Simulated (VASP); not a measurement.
**GeSe in VASP: how settings move the PBE single point**

The PBE single point of GeSe in the rocksalt structure, under +2.0 % equal strain in all directions is repeated with altered inputs. Which of them can be trusted? This is a trial cell built on a prototype, not taken from a measured structure, and it needn't be the compound's ground state.

The runs shown are made with VASP 6.6.1. PAW datasets, plane waves. Simulation only: spin-unpolarised, and no claim that this is the phase found in nature.

### 1 The structure to begin with

The cell comes from an earlier relaxation with r2SCAN in another program.

Space group Fm-3m (No. 225), cubic; conventional cell a = 5.734 Å, 23.57 Å³ an atom. Ge has 6 Se at 2.87 Å; Se has 6 Ge at 2.87 Å.

As a file:

```cif
data_structure
_symmetry_space_group_name_H-M 'P 1'
_symmetry_Int_Tables_number 1
_cell_length_a 4.0547
_cell_length_b 4.0547
_cell_length_c 4.0547
_cell_angle_alpha 60.000
_cell_angle_beta 60.000
_cell_angle_gamma 60.000
_cell_volume 47.14
loop_
_atom_site_label
_atom_site_type_symbol
_atom_site_fract_x
_atom_site_fract_y
_atom_site_fract_z
_atom_site_occupancy
Ge1 Ge 0.00000 0.00000 0.00000 1
Se1 Se 0.50000 0.50000 0.50000 1
```

### 2 Baseline

Input file INCAR:

```
ENCUT = 520.000000
SIGMA = 0.020000
EDIFF = 1.00e-07
GGA = PE
PREC = Accurate
IBRION = -1
ISIF = 2
ISMEAR = -1
NBANDS = 17
NELM = 120
NSW = 0
LASPH = .TRUE.
LCHARG = .TRUE.
LELF = .TRUE.
LWAVE = .FALSE.
LREAL = .FALSE.
```

Input file KPOINTS:

```
KPOINTS created by Atomic Simulation Environment
0
Gamma
8 8 8
0 0 0
```

Input file POSCAR:

```
Ge Se
 1.0000000000000000
     0.0000000000000000    2.8671083767000001    2.8671083767000001
     2.8671083767000001    0.0000000000000000    2.8671083767000001
     2.8671083767000001    2.8671083767000001    0.0000000000000000
 Ge  Se
   1   1
Cartesian
  0.0000000000000000  0.0000000000000000  0.0000000000000000
  2.8671083766999996  2.8671083766999996  2.8671083766999996
```

A file KPOINTS_OPT adds named points for the levels; it doesn't enter the self-consistent loop.

Potentials: the recommended PBE PAW datasets, 20 valence electrons.

Started as:

```
$ mpirun -np 1 vasp_std
```

The closing lines of the self-consistent loop in OSZICAR:

```text
DAV:  12    -0.843682937020E+01   -0.13360E-06   -0.15314E-06  1333   0.159E-02    0.111E-03
DAV:  13    -0.843682922058E+01    0.14963E-06   -0.11348E-07   941   0.469E-03    0.363E-04
DAV:  14    -0.843682918163E+01    0.38947E-07   -0.24527E-08   705   0.124E-03
   1 F= -.84368292E+01 E0= -.84366779E+01  d E =-.302526E-03
```

Wall time 26 s (1 MPI rank of Intel Xeon Platinum 8488C, shared host); peak memory 0.19 GiB.

It gives: energy (σ→0) -8.4367 eV, pressure -1.92 GPa, gap on the mesh 0.06 eV.

### 3 Altered input 1

Input file INCAR:

```
ENCUT = 520.000000
SIGMA = 0.020000
EDIFF = 1.00e-07
GGA = PE
PREC = Accurate
IBRION = -1
ISIF = 2
ISMEAR = -1
NBANDS = 17
NSW = 0
LASPH = .TRUE.
LCHARG = .FALSE.
LWAVE = .FALSE.
LREAL = .FALSE.
NELECT = 19.5
NELM = 50
```

KPOINTS is that of step 2.

POSCAR is that of step 2.

Started as:

```
$ mpirun -np 1 vasp_std
```

Standard output, without the iteration lines:

```text
POSCAR found type information on POSCAR GeSe
 POSCAR found :  2 types and       2 ions
 LDA part: xc-table for (Slater+PW92), standard interpolation
 POSCAR, INCAR and KPOINTS ok, starting setup
 FFT: planning ... GRIDC
 FFT: planning ... GRID_SOFT
 FFT: planning ... GRID
 WAVECAR not read
 entering main loop
 the old and the new charge density differ
    0.260E+00
```

OSZICAR:

```text
N       E                     dE             d eps       ncg     rms          rms(c)
DAV:   1     0.109386751076E+03    0.10939E+03   -0.92188E+03  1072   0.219E+03
DAV:   2     0.360742456577E+01   -0.10578E+03   -0.10121E+03  1082   0.443E+02
DAV:   3    -0.998978995560E+01   -0.13597E+02   -0.13446E+02  1145   0.990E+01
DAV:   4    -0.103488513459E+02   -0.35906E+00   -0.35881E+00  1170   0.162E+01
DAV:   5    -0.103537133106E+02   -0.48620E-02   -0.48617E-02  1184   0.224E+00    0.260E+00
DAV:   6    -0.103271401464E+02    0.26573E-01   -0.16660E-01  1271   0.434E+00    0.145E+00
DAV:   7    -0.103262647503E+02    0.87540E-03   -0.57259E-02  1202   0.117E+00    0.505E-01
DAV:   8    -0.103271323888E+02   -0.86764E-03   -0.11889E-02  1315   0.107E+00    0.122E-01
DAV:   9    -0.103268209951E+02    0.31139E-03   -0.16067E-03  1367   0.336E-01    0.529E-02
DAV:  10    -0.103268689652E+02   -0.47970E-04   -0.24888E-04  1264   0.140E-01    0.239E-02
DAV:  11    -0.103268706269E+02   -0.16617E-05   -0.29864E-05  1344   0.496E-02    0.413E-03
DAV:  12    -0.103268705814E+02    0.45540E-07   -0.26208E-06  1312   0.212E-02    0.207E-03
DAV:  13    -0.103268706828E+02   -0.10146E-06   -0.31292E-07  1170   0.428E-03    0.147E-03
DAV:  14    -0.103268705989E+02    0.83928E-07   -0.37629E-08   640   0.270E-03
   1 F= -.10326871E+02 E0= -.10325109E+02  d E =-.352389E-02
```

From OUTCAR:

```text
k-points           NKPTS =     29   k-points in BZ     NKDIM =     29   number of bands    NBANDS=     17

   NELECT =      19.5000    total number of electrons

   dimension x,y,z NGX =    30 NGY =   30 NGZ =   30
   dimension x,y,z NGXF=    60 NGYF=   60 NGZF=   60

  energy-cutoff  :      520.00
  volume of cell :       47.14
      direct lattice vectors                 reciprocal lattice vectors
     0.000000000  2.867108377  2.867108377    -0.174391734  0.174391734  0.174391734
     2.867108377  0.000000000  2.867108377     0.174391734 -0.174391734  0.174391734
     2.867108377  2.867108377  0.000000000     0.174391734  0.174391734 -0.174391734

 k-points in reciprocal lattice and weights: KPOINTS created by Atomic Simulation Env
   0.00000000  0.00000000  0.00000000       0.002
   0.12500000  0.00000000  0.00000000       0.016
   0.25000000  0.00000000  0.00000000       0.016
   0.37500000  0.00000000  0.00000000       0.016
   0.50000000  0.00000000  0.00000000       0.008
   0.12500000  0.12500000  0.00000000       0.012
   0.25000000  0.12500000  0.00000000       0.047
   0.37500000  0.12500000  0.00000000       0.047
[... 21 more k-points ...]

 E-fermi :   3.5084

 k-point     1 :       0.0000    0.0000    0.0000
  band No.  band energies     occupation
      1     -20.7657      2.00000
      2     -20.7657      2.00000
      3     -20.7627      2.00000
      4     -20.7627      2.00000
      5     -20.7627      2.00000
      6      -9.8854      2.00000
      7      -1.1911      2.00000
      8       2.4021      2.00000
      9       2.4021      2.00000
     10       2.4021      2.00000
     11       8.5222      0.00000
     12       8.5222      0.00000
     13       8.5222      0.00000
     14      10.9022      0.00000
     15      10.9022      0.00000
     16      10.9022      0.00000
     17      13.0358      0.00000

 k-point     2 :       0.1250    0.0000    0.0000
  band No.  band energies     occupation
      1     -20.7659      2.00000
      2     -20.7659      2.00000
      3     -20.7626      2.00000
      4     -20.7623      2.00000
      5     -20.7623      2.00000
      6      -9.7502      2.00000
      7      -1.7727      2.00000
      8       2.4157      2.00000
      9       2.4157      2.00000
     10       2.7777      2.00000
     11       7.8256      0.00000
     12       7.8256      0.00000
     13       7.8306      0.00000
     14      10.9184      0.00000
     15      11.2890      0.00000
     16      11.2890      0.00000
     17      14.0957      0.00000

[... the tables of k-points 3 to 29 left out ...]

  Total       -6.0253450     -6.0253450     -6.0253450     -0.0000000      0.0000000      0.0000000
  in kB     -204.8001048   -204.8001048   -204.8001048     -0.0000000      0.0000000      0.0000000
  external PRESSURE =    -204.8001048 kB  Pullay stress =       0.0000000 kB

 POSITION                                       TOTAL-FORCE (eV/Angst)
 -----------------------------------------------------------------------------------
      0.00000      0.00000      0.00000         0.000000     -0.000000      0.000000
      2.86711      2.86711      2.86711        -0.000000      0.000000     -0.000000
 -----------------------------------------------------------------------------------
    total drift:                               -0.000000      0.000000      0.000000

  FREE ENERGIE OF THE ION-ELECTRON SYSTEM (eV)
  ---------------------------------------------------
  free  energy   TOTEN  =       -10.3268705989 eV

  energy  without entropy=      -10.3233467138  energy(sigma->0) =      -10.32510866
```

It took 23 s on 1 MPI rank of Intel Xeon Platinum 8488C, shared host; peak memory 0.17 GiB.

Changed: NELECT = 19.5, NELM = 50. VASP runs to the end. Its total energy is on another scale than the reference's; the pressure goes from -1.9 to -20.5 GPa. The pressure of a charged cell depends on the background and is no physical response. The cell is charged, with a uniform background to balance it.

### 4 Altered input 2

Input file INCAR:

```
EDIFF = 1.00e-07
GGA = PE
IBRION = -1
ISIF = 2
NBANDS = 17
NELM = 120
NSW = 0
LASPH = .TRUE.
LCHARG = .FALSE.
LWAVE = .FALSE.
LREAL = .FALSE.
ENCUT = 500
ISMEAR = -5
SIGMA = 0.1
PREC = Low
```

KPOINTS is that of step 2.

POSCAR is that of step 2.

Started as:

```
$ mpirun -np 1 vasp_std
```

Printed to the terminal (iteration lines stand in OSZICAR):

```text
POSCAR found type information on POSCAR GeSe
 POSCAR found :  2 types and       2 ions
 LDA part: xc-table for (Slater+PW92), standard interpolation
 POSCAR, INCAR and KPOINTS ok, starting setup
 FFT: planning ... GRIDC
 FFT: planning ... GRID_SOFT
 FFT: planning ... GRID
 WAVECAR not read
 entering main loop
```

OSZICAR:

```text
N       E                     dE             d eps       ncg     rms          rms(c)
DAV:   1     0.114488167314E+03    0.11449E+03   -0.98256E+03  1067   0.232E+03
DAV:   2     0.564917918781E+01   -0.10884E+03   -0.10554E+03  1058   0.440E+02
DAV:   3    -0.819892640708E+01   -0.13848E+02   -0.13760E+02  1190   0.992E+01
DAV:   4    -0.855745119611E+01   -0.35852E+00   -0.35833E+00  1178   0.161E+01
DAV:   5    -0.856227251592E+01   -0.48213E-02   -0.48211E-02  1205   0.222E+00    0.279E+00
DAV:   6    -0.844067432729E+01    0.12160E+00   -0.33740E-01  1426   0.356E+00    0.164E+00
DAV:   7    -0.844256704347E+01   -0.18927E-02   -0.51994E-02  1135   0.110E+00    0.848E-01
DAV:   8    -0.844492277674E+01   -0.23557E-02   -0.74038E-03  1296   0.970E-01    0.138E-01
DAV:   9    -0.844469386710E+01    0.22891E-03   -0.12104E-03  1399   0.390E-01    0.437E-02
DAV:  10    -0.844474917227E+01   -0.55305E-04   -0.12706E-04  1207   0.866E-02    0.152E-02
DAV:  11    -0.844475165880E+01   -0.24865E-05   -0.19999E-05  1389   0.631E-02    0.276E-03
DAV:  12    -0.844475182864E+01   -0.16984E-06   -0.15286E-06  1316   0.148E-02    0.124E-03
DAV:  13    -0.844475167899E+01    0.14965E-06   -0.11371E-07   966   0.471E-03    0.414E-04
DAV:  14    -0.844475163981E+01    0.39177E-07   -0.24894E-08   741   0.115E-03
   1 F= -.84447516E+01 E0= -.84447516E+01  d E =0.000000E+00
```

Parts of OUTCAR:

```text
k-points           NKPTS =     29   k-points in BZ     NKDIM =     29   number of bands    NBANDS=     17

   NELECT =      20.0000    total number of electrons

   dimension x,y,z NGX =    24 NGY =   24 NGZ =   24
   dimension x,y,z NGXF=    24 NGYF=   24 NGZF=   24

  energy-cutoff  :      500.00
  volume of cell :       47.14
      direct lattice vectors                 reciprocal lattice vectors
     0.000000000  2.867108377  2.867108377    -0.174391734  0.174391734  0.174391734
     2.867108377  0.000000000  2.867108377     0.174391734 -0.174391734  0.174391734
     2.867108377  2.867108377  0.000000000     0.174391734  0.174391734 -0.174391734

 k-points in reciprocal lattice and weights: KPOINTS created by Atomic Simulation Env
   0.00000000  0.00000000  0.00000000       0.002
   0.12500000  0.00000000  0.00000000       0.016
   0.25000000  0.00000000  0.00000000       0.016
   0.37500000  0.00000000  0.00000000       0.016
   0.50000000  0.00000000  0.00000000       0.008
   0.12500000  0.12500000  0.00000000       0.012
   0.25000000  0.12500000  0.00000000       0.047
   0.37500000  0.12500000  0.00000000       0.047
[... 21 more k-points ...]

 E-fermi :   4.5992

 k-point     1 :       0.0000    0.0000    0.0000
  band No.  band energies     occupation
      1     -20.5804      2.00000
      2     -20.5804      2.00000
      3     -20.5796      2.00000
      4     -20.5789      2.00000
      5     -20.5789      2.00000
      6      -9.8414      2.00000
      7      -1.1627      2.00000
      8       2.4384      2.00000
      9       2.4384      2.00000
     10       2.4386      2.00000
     11       8.4633      0.00000
     12       8.4633      0.00000
     13       8.4639      0.00000
     14      10.6954      0.00000
     15      10.6960      0.00000
     16      10.6960      0.00000
     17      12.9398      0.00000

 k-point     2 :       0.1250    0.0000    0.0000
  band No.  band energies     occupation
      1     -20.5807      2.00000
      2     -20.5805      2.00000
      3     -20.5791      2.00000
      4     -20.5788      2.00000
      5     -20.5782      2.00000
      6      -9.7015      2.00000
      7      -1.7565      2.00000
      8       2.4507      2.00000
      9       2.4508      2.00000
     10       2.8073      2.00000
     11       7.7515      0.00000
     12       7.7549      0.00000
     13       7.7556      0.00000
     14      10.6857      0.00000
     15      11.0870      0.00000
     16      11.0877      0.00000
     17      14.0114      0.00000

[... the tables of k-points 3 to 29 left out ...]

  Total       -0.5563439     -0.5563439     -0.5563439      0.0000000      0.0000000      0.0000000
  in kB      -18.9100038    -18.9100038    -18.9100038      0.0000000      0.0000000      0.0000000
  external PRESSURE =     -18.9100038 kB  Pullay stress =       0.0000000 kB

 POSITION                                       TOTAL-FORCE (eV/Angst)
 -----------------------------------------------------------------------------------
      0.00000      0.00000      0.00000        -0.000000     -0.000000      0.000000
      2.86711      2.86711      2.86711         0.000000      0.000000     -0.000000
 -----------------------------------------------------------------------------------
    total drift:                                0.000000      0.000000      0.000000

  FREE ENERGIE OF THE ION-ELECTRON SYSTEM (eV)
  ---------------------------------------------------
  free  energy   TOTEN  =        -8.4447516398 eV

  energy  without entropy=       -8.4447516398  energy(sigma->0) =       -8.44475164
```

Run time: 7.8 s. Hardware: 1 MPI rank of Intel Xeon Platinum 8488C, shared host; peak memory 0.13 GiB.

Changed: ENCUT = 500, ISMEAR = -5, SIGMA = 0.1, PREC = Low. The run ends normally. Against the reference the energy moves by -4.0 meV/atom.

(Continued in part 2 of 2.)
